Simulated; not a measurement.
All cells below were computed with PBE (plane-wave PAW, no spin polarisation, atoms fixed as given).

Question: Rank them by band gap on the k mesh, smallest first (a metal counts as zero).
A.
Rb4I2O (420 eV, 5×5×5 mesh on the cell that ran, as a rule the primitive one, fermi-dirac 0.1 eV)
Space group I4/mmm (No. 139). a = 5.508 Å, b = 5.508 Å, c = 18.161 Å, α = 90.00°, β = 90.00°, γ = 90.00°
```
atom  site  symmetry       x       y       z
   O    2a     4/mmm  0.0000  0.0000  0.0000
   I    4e       4mm  0.5000  0.5000  0.8481
  Rb    4e       4mm  0.5000  0.5000  0.6519
  Rb    4c      mmm.  0.0000  0.5000  0.0000
```
B.
MgTe (420 eV, 7×7×7 mesh on the cell that ran, as a rule the primitive one, gaussian 0.0198 eV)
Space group Fm-3m (No. 225). a = 6.028 Å, b = 6.028 Å, c = 6.028 Å, α = 90.00°, β = 90.00°, γ = 90.00°
```
atom  site  symmetry       x       y       z
  Mg    4a      m-3m  0.0000  0.0000  0.0000
  Te    4b      m-3m  0.5000  0.0000  0.0000
```
C.
BaNbS3 (420 eV, 6×6×6 mesh on the cell that ran, as a rule the primitive one, fermi-dirac 0.1 eV)
```
Ba S Nb
1.0
     6.93145    0.00000    0.00000
    -3.46573    6.00282    0.00000
     0.00000    0.00000    5.81570
Ba S Nb
2 6 2
Cartesian
  -0.0003 4.0021 4.3618
  3.4654 2.0007 1.4539
  0.0000 2.0241 1.4539
  5.1785 1.0121 4.3618
  1.7128 4.9907 1.4539
  3.4657 3.9787 4.3618
  -1.7128 4.9907 1.4539
  1.7530 1.0121 4.3618
  0.0000 0.0000 0.0000
  0.0000 0.0000 2.9078
```

Answer: C (metal), B (0.62 eV), A (0.84 eV).

Origins: Rb4I2O, a known structure type with other elements, at an estimated volume; BaNbS3, a known structure type with other elements, at an estimated volume; MgTe, a known structure type with other elements, at an estimated volume. Caveats for one or more cells: no spin-orbit coupling, which can shift this gap by tenths of an eV; many states at the Fermi level without spin polarisation, so a magnetic state may lie lower; the mesh misses a band edge that the path finds.

Time and hardware: 3 timed runs behind this (inputs of 2 to 10 atoms) took 10 s to 1.7 min of wall time each, on one thread (processor not recorded). The program was a development build.
